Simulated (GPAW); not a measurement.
AlCl in GPAW: the effect of functional

The system is AlCl.

```
Al Cl
1.0
     0.00000    2.84863    2.84863
     2.84863    0.00000    2.84863
     2.84863    2.84863    0.00000
Al Cl
1 1
Direct
  0.50000 0.50000 0.50000
  0.00000 0.00000 0.00000
```

The cell was built by a generator and needn't be a form met in nature.

Alike in all runs:

| Quantity | Value |
| --- | --- |
| Program | GPAW 26.7.0 |
| Task | single point |
| Cutoff | 600 eV |
| Basis | pw |
| k mesh | 8 × 8 × 8 |
| Occupations | fermi-dirac, width 0.05 eV |
| Spin | no spin polarisation |

```tsv
functional	potentials or basis	gap on the mesh (eV)
LDA	the program's PAW data sets (release 1.2.1) made for this functional	0.62
vdW-DF2	GPAW PAW data sets (gpaw-data 1.2.1)	?
TB-mBJ	GPAW PAW data sets for LDA (gpaw-data 1.2.1)	0.17
SCAN	GPAW PAW data sets (gpaw-data 1.2.1)	0.51
RPBE	the program's PAW data sets (release 1.2.1) made for this functional	0.49
BLYP	PAW data sets generated in the run's folder for this functional	0.20
PBEsol	PAW data sets generated in the run's folder for this functional	0.68
optB88-vdW	GPAW PAW data sets (gpaw-data 1.2.1)	0.38
```

Q: What does the run with functional vdW-DF2 give?

A: gap on the mesh 0.08 eV.

Caveats: a model potential gives levels but no total energy (some runs).

A k mesh can miss the band edges.

Runs at the PBE level aren't shown here.

Time and hardware: 8 timed runs behind this (inputs of 2 atoms) took 13 to 60 s of wall time each (median 15 s), on one thread of Intel Xeon Platinum 8375C (Ice Lake). Of these: optB88-vdW single point, 13 s; RPBE single point, 15 s; LDA single point, 15 s; vdW-DF2 single point, 15 s; TB-mBJ single point, 60 s; SCAN single point, 60 s. The times give a sense of scale, and aren't a controlled comparison. The hosts were shared, so the times are rough.
